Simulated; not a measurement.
Runs of the program on TiS. The structure is cubic, space group F-43m (No. 216). The conventional cell has a = 5.922 Å, b = 5.922 Å, c = 5.922 Å, α = 90.00°, β = 90.00°, γ = 90.00°. Ti (site symmetry -43m) is surrounded by 4 S at 2.56 Å. Around S (site symmetry -43m) lie 4 Ti at 2.56 Å. The cell comes from a database or a generator and needn't be the stable form of this composition.

```csv
level,spin,U,fixed moment (μB),gap on the mesh (eV),pressure (GPa),moment (μB)
PBE+U,off,Ti d U = 6 eV,-,none,-8.2,-
LDA+U,"collinear, ferromagnetic start",Ti d U = 2 eV,2,-,-7.3,2.00
PBE+U,"non-collinear, random start, SOC",Ti d U = 2 eV,-,0.58,-2.6,-
LDA+U,"collinear, random start",Ti d U = 2 eV,-,0.18,-7.3,2.00
PBE+U,"collinear, ferromagnetic start",Ti d U = 6 eV,-,(b),(a),2.00
```

Alike in all rows: task single point; potentials or basis built-in PAW; cell as given; k mesh 6 × 6 × 6; cutoff (eV) 420; smearing gaussian 0.05 eV.

Task: Estimate the missing entries.

Result: (a) 2.7; (b) 2.51.

Caveats: the magnetic or orbital state may not be the lowest (some runs); the PAW data sets come from PBE, with cores solved anew for the run's functional, which leaves a small shift of forces and pressure (some runs); the thresholds are loose for stress (some runs); U without spin polarisation on a metal has little footing (some runs); the total moment is fixed, so each spin has its own Fermi level (some runs); moments are unreliable in this version under spin-orbit coupling with a hybrid or U, so they aren't listed (some runs).

A k mesh can miss the band edges.

A gap of «none» marks a metal or a gap under the smearing width.

Wall time of the runs with 2 atoms in the input: PBE+U single point (2 runs), 1.4 to 5.6 s each; LDA+U single point (2 runs), 5.9 to 7.6 s each; PBE+U single point with spin-orbit coupling, 43 s. They ran on 2 threads of Intel Xeon Platinum 8223CL (Skylake/Cascade Lake). Launch command: `dft run input.yaml --threads 2 --pin off --max-ram 5632MiB --backend cpu --events-out ev --progress --plain --runs-dir out`. The times give a sense of scale, and aren't a controlled comparison. The hosts were shared, and the program was a development build.
